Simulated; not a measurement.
This DySb structure is the end of a relaxation. The cell was found from a structure generator's guess, not taken from experiment.

Method: DFT PBE, scalar-relativistic, plane waves, PAW, and for the lanthanide a 4f-in-core norm-conserving potential. Cutoff 630 eV, Γ-centred mesh, Gaussian smearing, no spin polarisation.

```
CELL_PARAMETERS angstrom
4.26675 0.00000 0.00000
-2.13338 3.69512 0.00000
0.00000 0.00000 3.88704
ATOMIC_POSITIONS crystal
Dy 0.33333 0.66667 0.50000
Sb 0.66667 0.33333 0.00000
```

Energies over the elements count from the elements' standard structures at the same level, with no fitted energy shifts.

(1) What space group does it have?

(2) How far does it lie from the elements in energy?

(3) Is it a metal?

## Answers

(1) P-6m2 (No. 187), the tungsten carbide type. Conventional cell: a = 4.267 Å, c = 3.887 Å. Dy has 6 Sb at 3.14 Å; Sb is surrounded by 6 Dy at 3.14 Å.

(2) −0.91 eV/atom.

(3) There is no gap on the 18×18×14 mesh, but valence and conduction bands overlap by only 0.20 eV, so at this level it is a semimetal.

The last run used an 18×18×14 mesh (in the run's order of axes) for its 2-atom cell and Gaussian smearing of 0.10 eV. Spin–orbit coupling, which can matter for Sb, is left out. The zero gap may come from the functional, which often closes small gaps, or the cell may be a true semimetal. A structure relaxed within its symmetry needn't be a true minimum. Another cell of DySb relaxed alike, in Fm-3m, lies 237 meV/atom lower, so this cell isn't the stable form at this level.

The lanthanide is trivalent by construction, without f bands, f moments or other valences. The reference runs of the other elements, and any phases without the lanthanide, used 420 eV, which shifts energies against them by under 10 meV/atom. The lanthanide's reference is the lowest of its hcp, dhcp and fcc cells.

Wall times with 2 atoms in the input, where recorded: PBE single point, 4.1 s; PBE cell relaxation (3 runs), 19 s to 7.1 min each. They ran on one thread of Arm Neoverse V1. Launch command: `dft run input.yaml --threads 1 --pin off --max-ram 2560MiB --backend cpu --events-out ev --progress --plain --runs-dir out`. This isn't a like-for-like benchmark. The hosts were shared, and the program was a development build.
